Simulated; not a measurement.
Input

```yaml
crystal:
  lattice:
    - [2.4499505362, 0.0, 0.0]
    - [-1.2249752681, 2.1217194024, 0.0]
    - [0.0, 0.0, 3.9592062007]
  atoms:
    - { symbol: Mn, position: [0.3333333333, 0.6666666667, 0.25] }
    - { symbol: Mn, position: [0.6666666667, 0.3333333333, 0.75] }
hamiltonian:
  xc: pbe
  pseudopotentials:
    kind: paw
    paw:
      Mn: "pseudopotentials/Mn.paw"
basis:
  ecutwfc: 420
  fft_grid_basis: typed
kpoints:
  mp_grid: { grid: [24, 24, 13], shift: [0, 0, 0] }
magnetization:
  spin_polarized: false
scf:
  occupations: { method: fermi_dirac, width: 0.1 }
output:
  stress: true
```

Output

```
Engine: dft, x86_64-unknown-linux-gnu
Pseudopotentials: kind: paw
Pseudopotential: Mn, paw, valence charge 15, recommended cutoff 420 eV (normal) 
Functional definition: PBE
  parameter kappa = 0.804
  parameter beta = 0.06672455060314922
  exchange = pbe_x(kappa = kappa, mu = beta*pi^2/3)
  correlation = pbe_c(beta = beta)
Crystal: 2 atoms, lattice volume = 20.580 Å³
Basis set: ecut = 420 eV, 391 PW (Γ)
Bands: 19, of which v1, the nominal top of the filled ones, is band 15 counted from 1 (14 counted from 0)
Symmetry: 24 space group operations
Space group: P63/mmc (ITA 194), of the structure as read, at distance tolerance 2.7e-5 Å
k-points: 427 of 7488
Non-local potential: Mn, projectors of the file, l = 0: 3, l = 1: 2, l = 2: 3, l = 3: 1
PAW form: soft (Blöchl's): semilocal exchange-correlation on the pseudo side does not see the compensation charge
PAW one-centre angular grid: Mn, 590 points (default); XC on 64 Gauss nodes
Initial density: superposition of atomic densities (neutral atoms: chi_scale 0, normalization atom), corrected by the library's trained network
Initial wavefunctions: pseudopotential atomic-orbital guess
Functional: x = pbe(κ = 0.804, μ = 0.2195149727645171), c = pbe(β = 0.06672455060314922)
SCF iter   1: F=—  HF=-7797.584342 eV  |F-HF|=—  |Δ(HF+E_count)|=         —  Δρ=4.64e-3  dr2=2.00e-3  ethr=1.77e-3  ⟨swp⟩=3.8  Hψ=29141  notcnv=0
SCF iter   2: F=—  HF=-7797.584560 eV  |F-HF|=—  |Δ(HF+E_count)|=   2.17e-4  Δρ=2.68e-3  dr2=6.75e-4  ethr=6.68e-6  ⟨swp⟩=2.2  Hψ=14021  notcnv=0
SCF iter   3: F=—  HF=-7797.584756 eV  |F-HF|=—  |Δ(HF+E_count)|=   1.96e-4  Δρ=3.33e-4  dr2=1.63e-5  ethr=2.25e-6  ⟨swp⟩=2.2  Hψ=10281  notcnv=0
SCF iter   4: F=—  HF=-7797.584748 eV  |F-HF|=—  |Δ(HF+E_count)|=   7.69e-6  Δρ=1.23e-4  dr2=1.68e-6  ethr=5.44e-8  ⟨swp⟩=2.5  Hψ=14220  notcnv=0
iter 5 did not close the SCF: its close was put off for the readings that it lacked (scf_convergence_deferred on its scf_iter line)
SCF iter   5: F=-7797.584748 eV  HF=-7797.584748 eV  |F-HF|=1.61e-8  |Δ(HF+E_count)|=   9.43e-8  Δρ=2.25e-5  dr2=4.15e-8  ethr=5.59e-9  ⟨swp⟩=2.7  Hψ=13718  notcnv=0
SCF iter   6: F=-7797.584748 eV  HF=-7797.584748 eV  |F-HF|=1.00e-9  |Δ(HF+E_count)|=   2.29e-8  Δρ=5.37e-6  dr2=3.86e-9  ethr=1.38e-10  ⟨swp⟩=2.6  Hψ=31540  notcnv=0
SCF 1 converged in 6 iterations: F = -7797.584748 eV  dr2 = 3.86e-9
SCF converged after 6 iterations
Free energy (F): -7797.584748 eV
Harris-Foulkes:  -7797.584748 eV  (|F-HF|=1.00e-9)
Internal energy: -7797.495646 eV  (E = F + TS)
E sigma→0 (E₀):  -7797.540197 eV
Entropy (-TS):   -0.089102 eV (-44.551 meV/atom)
Fermi energy:    21.258900 eV
--- Per-component energies (eV) ---
  E_band       = -284.336193
  E_kinetic    = 620.145856
  E_local      = -3032.485685  (includes V_loc(G=0)·N_el)
  E_nonlocal   = 472.420629
  E_hartree    = 1269.515797
  E_xc         = -232.831821
  E_vxc        = -298.488901  (∫ρ·V_xc dr)
  E_paw        = -2592.228396  (= ΣΔE_a)
  E_vpaw       = -584.963845  (= ΣTr[D̂ρ^β])
  E_aug_tail   = -0.000018  (compensation charges beyond the density's cutoff)
  E_ewald      = -4302.032007
  E_smearing   = -0.089102  (= −TS)
  E_closure    = -0.000000  (closes the sum)
  Σ components = -7797.584748   (vs F -7797.584748, Δ=0.00e0)
--- Stress (GPa, compression-positive) ---
       12.528941       0.000000       0.000000
        0.000000      12.528941       0.000000
        0.000000       0.000000      12.538999
  P = ⅓ Tr σ = 12.5323 GPa (125.323 kbar)
```

The PBE equation of state behind this (2 atoms in its input) took 14 s (wall time) on one thread (processor not recorded). The program was a development build.
